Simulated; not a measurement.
# Elastic constants of ZnClF: input and output

Theory: DFT PBE+D3(BJ), scalar-relativistic, plane waves, PAW.

Launched with:
```bash
dft run input.yaml --threads 1 --pin off --max-ram 3072MiB --backend cpu --events-out ev --progress --plain --runs-dir out
```

Input (bare energies are in eV):
```yaml
crystal:
  lattice:
    - [1.6918839034, 0.9768096271, 5.0300172349]
    - [-1.6918839034, 0.9768096271, 5.0300172349]
    - [0.0, -1.9536192541, 5.0300172349]
  atoms:
    - { symbol: Zn, position: [-0.0117328, -0.0117328, -0.0117328] }
    - { symbol: Cl, position: [0.7493155422, 0.7493155422, 0.7493155422] }
    - { symbol: F, position: [0.2624172579, 0.2624172579, 0.2624172579] }
basis:
  ecutwfc: 420
kpoints:
  mp_grid: { grid: [12, 12, 12] }
hamiltonian:
  xc: pbe
  dispersion: d3bj
scf:
  occupations: { method: fixed }
output:
  forces: true
  stress: true
  eigenvalues: true
  polarization: {}
elastic:
  mode: clamped_ion
  stencil: two_point
```

From the output:
```
--- Elastic constants: 3 strain directions × 2 members + reference (group order 6) ---
  dense FFT box of the reference and of every strained cell: 40×40×40
  strains applied: 11, 33, 23; error gains: componentwise 1.00 (the most a stress slope's error grows in a printed constant), spectral 1.41 (1 for all six strains in a standard setting)
  pairwise dispersion correction: d3bj (s6 = 1.0, s8 = 0.7875, a1 = 0.4289, a2_bohr = 4.4407), with the weights of each atom's references fixed at the reference crystal's, and the forces and stress that the weights' published response gives ...
  C = ∂σ_k/∂η_j (tension-positive GPa; Voigt order 11 22 33 23 13 12):
       125.944     66.511     48.980     -7.431      0.000      0.000
        66.511    125.944     48.980      7.431      0.000      0.000
        48.998     48.998     77.266     -0.000      0.000      0.000
        -7.432      7.432     -0.000     24.360      0.000      0.000
        -0.000      0.000     -0.000      0.000     24.360     -7.432
        -0.000      0.000     -0.000      0.000     -7.431     29.717
  reference stress σ⁰ (GPa):      0.002      0.002     -0.004     -0.000      0.000     -0.000
  C* (energy form; C + prestress term) asymmetry max|C*_kj − C*_jk| = 1.203e-2 GPa — a small one proves nothing (zero by symmetry where the batch's group is 432, −43m or m−3m); a large one is finite-difference/SCF noise where every solve ...
  moduli (Voigt/Reuss/Hill, GPa): K = 73.13/66.68/69.90   G = 26.67/24.35/25.51   E = 68.23   ν = 0.337
  mechanically stable: yes (min eigenvalue of sym C = 19.14 GPa)
  e, the proper piezoelectric tensor (elastic.mode: clamped_ion; C/m²; rows x y z; Voigt order 11 22 33 23 13 12):
      -0.00000    0.00000    0.00000   -0.00000   -0.19261   -0.05999
      -0.05999    0.05999    0.00000   -0.19261    0.00000    0.00000
       0.01098    0.01098    0.12478    0.00000    0.00000    0.00000
  ±, each entry's uncertainty from the finite density of the strings (C/m²), an estimate: the size of the correction for it that the entry includes:
       0.00000    0.00000    0.00000    0.00000    0.00046    0.00011
       0.00011    0.00011    0.00000    0.00046    0.00000    0.00000
       0.00344    0.00344    0.00349    0.00000    0.00000    0.00000
  the group's symmetry takes up to 4.6e-6 C/m² out of the measured responses: error of the strings' finite density and of the mesh across them, as far as it breaks the symmetry (raise kpoints.mp_grid and any string_points); the largest step ...
  strain η (Voigt 11):  stress-route row diagonal C_11 = 125.94 GPa, energy-path curvature d²(F+E_count+ΔE)/dδ²/Ω₀ = 126.10 GPa
         δ    σ_11 (GPa) F (eV) n_scf n_hpsi n_pw
    -2.000e-3      -0.2518       -5209.4114120      11  208689    992
     2.000e-3       0.2520       -5209.4114106      11  208984    994
  strain η (Voigt 33):  stress-route row diagonal C_33 = 77.27 GPa, energy-path curvature d²(F+E_count+ΔE)/dδ²/Ω₀ = 77.19 GPa
         δ    σ_33 (GPa) F (eV) n_scf n_hpsi n_pw
    -2.000e-3      -0.1591       -5209.4114334      11   83343    989
     2.000e-3       0.1500       -5209.4114351      11   83199    993
  strain η (Voigt 23):  stress-route row diagonal C_44 = 24.36 GPa, energy-path curvature d²(F+E_count+ΔE)/dδ²/Ω₀ = 24.34 GPa
         δ    σ_23 (GPa) F (eV) n_scf n_hpsi n_pw
    -2.000e-3      -0.0487       -5209.4114697      11  221763    992
     2.000e-3       0.0487       -5209.4114715      11  222532    992
--- Formal polarisation (Berry phase): one branch of a lattice of values; only differences between neighbouring runs are physical ---
  axis mesh electronic ionic p = total spread (rad) least overlap resolved gap  δp at fixed H ≤   (phases in cycles; p mod 1; gap in eV; gap and δp judge the states as solved, not the mesh's step, its ...
  b1    12×12×12        0.05476002     6.94133600     6.99609602      0.035793         0.9678        2.9455           1.5e-6
  b2    12×12×12        0.05476002     6.94133600     6.99609602      0.035793         0.9678        2.9455           1.5e-6
  b3    12×12×12        0.05476002     6.94133600     6.99609602      0.035793         0.9678        2.9455           1.5e-6
  quantum along a1:   0.10818756 e/Å² =   173.335583 µC/cm²
  quantum along a2:   0.10818756 e/Å² =   173.335583 µC/cm²
  quantum along a3:   0.10818756 e/Å² =   173.335583 µC/cm²
  P = ( -0.00000000,   0.00000000,   2.11663160) e/Å² = (   -0.000000,     0.000000,  3391.217695) µC/cm²  (mod the quanta)
```

Time: 11 min on 1 thread of AMD EPYC 7R43 64-Core Processor (Zen 3), on a shared host, peak memory 1.1 GiB.

The cell was built by swapping an element in a database structure (itself possibly hypothetical) and relaxing; it need not be the stable form of this composition.

Clamped-ion constants are upper bounds: once the atoms relax, a strain can turn out softer or unstable.